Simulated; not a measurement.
# HfSi2 (AlB2 type): a single-point run

The task is a single-point run on HfSi2 (AlB2 type). The structure is shown as the input types it.

Program: an electronic-structure code. Level of theory: DFT PBE, scalar-relativistic, plane waves, PAW. These are calculated values, not measurements.

## (1) Starting point

It takes space group P6/mmm (No. 191, hexagonal). The conventional cell has a = 4.061 Å, b = 4.061 Å, c = 3.452 Å, α = 90.00°, β = 90.00°, γ = 120.00°. Around Hf (site symmetry 6/mmm) lie 12 Si at 2.91 Å. Si (site symmetry -6m2) is surrounded by 3 Si at 2.34 Å and 6 Hf at 2.91 Å.

Coordinates:

```xyz
3
Lattice="4.0614 0.0000 0.0000 -2.0307 3.5173 0.0000 0.0000 0.0000 3.4520" Properties=species:S:1:pos:R:3 pbc="T T T"
Hf    0.0000    0.0000    0.0000
Si    0.0000    2.3448    1.7260
Si    2.0307    1.1724    1.7260
```

## (2) The calculation

input.yaml reads:

```yaml
crystal:
  lattice:
    - [4.06138394881, 0.0, 0.0]
    - [-2.030691974405, 3.517261674192, 0.0]
    - [0.0, 0.0, 3.4519646055]
  atoms:
    - { symbol: Hf, position: [0.0, 0.0, 0.0], spin: 2.0 }
    - { symbol: Si, position: [0.3333333333333, 0.6666666666667, 0.5] }
    - { symbol: Si, position: [0.6666666666667, 0.3333333333333, 0.5] }
basis:
  ecutwfc: 420
  ecutrho_ratio: 4
kpoints:
  mp_grid: { grid: [10, 10, 8] }
hamiltonian:
  xc: pbe
scf:
  occupations: { method: gaussian, width: 0.05 }
  max_iter: 60
output:
  forces: true
  stress: true
```

Started as:

```console
dft run input.yaml --threads 2 --pin off --max-ram 2662MiB --backend cpu --events-out ev --progress --plain --runs-dir out
```

What happens when this is run?

Nothing was computed: the input was turned down at the start. It says: «inconsistent input (magnetization.spin_polarized): false but per-atom `spin:`, `per_species`, `initial_magnetization`, `magnetic_field`, or `spin_locking` is set»

Moments need two spin channels, and the input asks for one.

Fix: switch spin polarisation on, or remove the moments.
